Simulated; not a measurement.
## Cu started on a Si site in chalcopyrite CdSiP2, 64 atoms, charge −2

The calculation used an electronic-structure code, DFT, PBEsol, PAW, plane waves.

Command:

```sh
dft run in.yaml --threads 8 --pin off --max-ram 118750MiB --runs-dir r --events-out ev --progress --plain --backend cuda --devices 0, --max-vram 170GiB
```

The input less its lattice and atoms (starting moments on atoms near the defect: 1 μB in all):

```yaml
crystal:
  symmetry: { detect: false }
kpoints:
  mp_grid: { grid: [1, 1, 1], shift: [0.25, 0.25, 0.25] }
hamiltonian:
  xc: pbesol
total_charge: -2
magnetization:
  spin_polarized: true
scf:
  occupations: { method: fermi_dirac, width: 0.01 }
relax:
  f_tol: 0.03
  max_steps: 80
  escape_saddle: false
  adjacent_minimum: "off"
output:
  forces: true
  eigenvalues: true
  populations: true
  charged_corrections: { epsilon: 10 }
```

Start:

```xyz
64
Lattice="11.2895 -0.0001 0.0000 -0.0001 11.2895 0.0000 0.0000 0.0000 10.5006" Properties=species:S:1:pos:R:3 pbc="T T T"
Cd   11.2667    0.0162    0.0174
Cd   11.2837    5.6304   10.4914
Cd    5.6501   11.2736   10.4860
Cd    5.6758    5.6607    0.0236
Cd   11.2831    2.8335    2.6557
Cd    0.0047    8.4420    2.6212
Cd    5.6335    2.8350    2.6435
Cd    5.6371    8.4691    2.6105
Cd    2.8240    0.0155    7.8834
Cd    2.8405    5.6405    7.8561
Cd    8.4526    0.0132    7.8468
Cd    8.4637    5.6342    7.8464
Cd    2.8465    2.8368    5.2862
Cd    2.7784    8.4666    5.2502
Cd    8.4343    2.8178    5.2352
Cd    8.4641    8.4557    5.2673
Si   11.2822   11.2850    5.2237
Si    0.0071    5.6442    5.2107
Si    5.6539   11.2850    5.2479
Si    2.8595    0.0117    2.6551
Si    2.8086    5.6387    2.6300
Si    8.4767    0.0105    2.6235
Si    8.4745    5.6518    2.6128
Si    2.8285    2.7947    0.0065
Si    2.8115    8.4836    0.0081
Si    8.4709    2.8443    0.0205
Si    8.4573    8.4777    0.0055
Si   11.2725    2.8491    7.8784
Si   11.2335    8.4763    7.8653
Si    5.6708    2.8533    7.8725
Si    5.6491    8.4782    7.8452
Cu    5.6566    5.6092    5.2541
P     1.6274    1.3691    1.3161
P     1.6369    7.0699    1.3121
P     7.2618    1.4174    1.3217
P     7.2744    7.1001    1.2890
P     1.2086    1.4350    6.5492
P     1.2081    7.0466    6.5901
P     6.8079    1.4232    6.5519
P     6.8202    7.0323    6.5479
P     4.0203    4.2220    1.2937
P     3.9801    9.9135    1.3070
P     9.6217    4.2445    1.3241
P     9.6022    9.8972    1.3363
P     4.2536    1.1921    3.9461
P     4.2253    6.8387    3.9240
P     9.8462    1.1434    3.9037
P     9.8766    6.8065    3.9318
P     1.4179    4.4394    3.9451
P     1.4245   10.1249    3.9562
P     7.1022    4.4696    3.9543
P     7.0253   10.1012    3.9060
P     1.4371    3.9486    9.1787
P     1.4024    9.6461    9.2389
P     7.0594    4.0078    9.1880
P     7.0339    9.6117    9.1573
P     4.4745    4.2236    6.5722
P     4.4637    9.8847    6.5617
P    10.1226    4.2169    6.5944
P    10.1242    9.8515    6.5588
P     4.2186    1.6627    9.1721
P     4.2421    7.2751    9.1976
P     9.8395    1.6729    9.1731
P     9.8543    7.2811    9.2082
```

Steps:

| step | energy less the first (eV) | largest force component (eV/Å) |
| --- | --- | --- |
| start | 0.000 | 0.889 |
| 1 | -0.594 | 0.403 |
| 2 | -0.662 | 0.168 |
| 3 | -0.670 | 0.087 |
| 4 | -0.672 | 0.023 |

A structure on the way, about -0.59 eV from the start:

```
Cd Si Cu P
1.0
    11.28946   -0.00006   -0.00003
    -0.00006   11.28946   -0.00003
    -0.00003   -0.00003   10.50063
Cd Si Cu P
16 15 1 32
Cartesian
  0.0042 0.0111 0.0253
  0.0060 5.6480 10.4528
  5.6581 11.2870 0.0364
  5.6527 5.6600 0.0071
  0.0034 2.8439 2.6583
  0.0050 8.4483 2.6329
  5.6720 2.8700 2.6451
  5.6146 8.4253 2.6516
  2.8320 0.0029 7.8775
  2.8630 5.6366 7.8716
  8.4537 0.0045 7.8731
  8.4210 5.6787 7.8483
  2.8399 2.8334 5.3179
  2.8069 8.4447 5.2201
  8.4519 2.8403 5.2084
  8.4274 8.4395 5.3261
  0.0092 11.2740 5.2283
  0.0007 5.6447 5.2207
  5.6381 11.2853 5.2482
  2.8425 0.0107 2.6288
  2.8082 5.7233 2.6252
  8.4728 11.2772 2.6265
  8.4753 5.5682 2.6353
  2.8411 2.8315 10.4997
  2.8042 8.4744 10.4779
  8.4723 2.8288 10.4847
  8.4522 8.4609 0.0033
  11.2826 2.8496 7.8698
  11.2647 8.4729 7.8558
  5.6039 2.8320 7.8565
  5.7163 8.4865 7.8571
  5.6448 5.6332 5.2428
  1.6521 1.4321 1.3266
  1.6026 7.0656 1.2582
  7.3104 1.4104 1.3128
  7.3166 7.0438 1.3327
  1.1577 1.3986 6.5629
  1.1822 7.0355 6.5747
  6.8060 1.4142 6.5523
  6.7786 7.0395 6.5473
  3.9756 4.2558 1.3233
  3.9768 9.8734 1.3071
  9.6670 4.2263 1.2681
  9.6271 9.8642 1.3224
  4.2323 1.1922 3.9334
  4.1928 6.8131 3.9647
  9.8633 1.1413 3.9267
  9.8537 6.8027 3.9341
  1.4390 4.4819 3.9394
  1.4174 10.1199 3.9273
  7.0635 4.4632 3.9534
  7.0430 10.0942 3.9420
  1.4108 3.9845 9.1890
  1.4001 9.6513 9.1811
  7.0292 3.9762 9.1677
  7.0459 9.6746 9.2139
  4.4791 4.2378 6.5492
  4.4764 9.8643 6.5673
  10.1068 4.2356 6.5761
  10.1182 9.8752 6.5587
  4.2397 1.6207 9.2225
  4.2522 7.3252 9.1711
  9.8831 1.6455 9.1816
  9.8677 7.3069 9.1887
```

End:

```
Cd Si Cu P
1.0
    11.28946   -0.00006   -0.00003
    -0.00006   11.28946   -0.00003
    -0.00003   -0.00003   10.50063
Cd Si Cu P
16 15 1 32
Direct
  0.99985 0.00036 0.00166
  0.99950 0.49912 0.99326
  0.49919 0.00049 0.00728
  0.50021 0.50003 0.00154
  0.99999 0.25079 0.25308
  0.00027 0.74846 0.25387
  0.50349 0.25568 0.25126
  0.49692 0.74383 0.25330
  0.25171 0.00146 0.74829
  0.25647 0.49938 0.75091
  0.74926 0.99881 0.75002
  0.74450 0.50415 0.75087
  0.25434 0.25361 0.50470
  0.25051 0.74816 0.49658
  0.74944 0.25321 0.49570
  0.74506 0.74560 0.50888
  0.99979 0.00003 0.49938
  0.99980 0.50008 0.49994
  0.49983 0.00029 0.49886
  0.25032 0.00164 0.25071
  0.24693 0.50725 0.24794
  0.74948 0.99841 0.25038
  0.75049 0.49325 0.25099
  0.25105 0.25066 0.99979
  0.24876 0.75042 0.99786
  0.75106 0.24914 0.99867
  0.74988 0.75032 0.00058
  0.99958 0.25031 0.74685
  0.00034 0.75047 0.74869
  0.49673 0.25006 0.74731
  0.50669 0.75151 0.74893
  0.49928 0.50338 0.49496
  0.14597 0.12603 0.12547
  0.14048 0.62579 0.11877
  0.64808 0.12490 0.12598
  0.64875 0.62296 0.12680
  0.10366 0.12518 0.62208
  0.10469 0.62312 0.62649
  0.60396 0.12450 0.62348
  0.59695 0.62221 0.62665
  0.35060 0.37630 0.12548
  0.35145 0.87324 0.12651
  0.85718 0.37361 0.12061
  0.85441 0.87317 0.12630
  0.37534 0.10594 0.37320
  0.36892 0.59972 0.37563
  0.87376 0.10226 0.37516
  0.87240 0.60264 0.37596
  0.12590 0.39747 0.37544
  0.12511 0.89754 0.37544
  0.62584 0.39710 0.37576
  0.62370 0.89353 0.37484
  0.12544 0.35195 0.87170
  0.12422 0.85556 0.87256
  0.62335 0.35087 0.87464
  0.62369 0.85729 0.88019
  0.40010 0.37705 0.62427
  0.39670 0.87448 0.62433
  0.89412 0.37655 0.62653
  0.89618 0.87424 0.62333
  0.37572 0.14413 0.87774
  0.37731 0.64968 0.87548
  0.87555 0.14530 0.87321
  0.87442 0.64826 0.87418
```

The calculation finished and met its thresholds.

Time: 6.2 s of wall time on one NVIDIA GB200 with 8 processor threads, on a host shared with other runs; peak host memory 2.1 GiB.

(1) How much energy did the relaxation gain, and which atom moved most?

The moment started at 1 μB and ended at 1.0 μB; no other spin state is shown. The one k point has no symmetry partners, which can distort the end along one axis.

Results:

(1) 0.67 eV in 4 steps, from a start with small random displacements; atom 56 (P) moved 0.11 Å, the median atom 0.05 Å (drift of the whole cell removed).
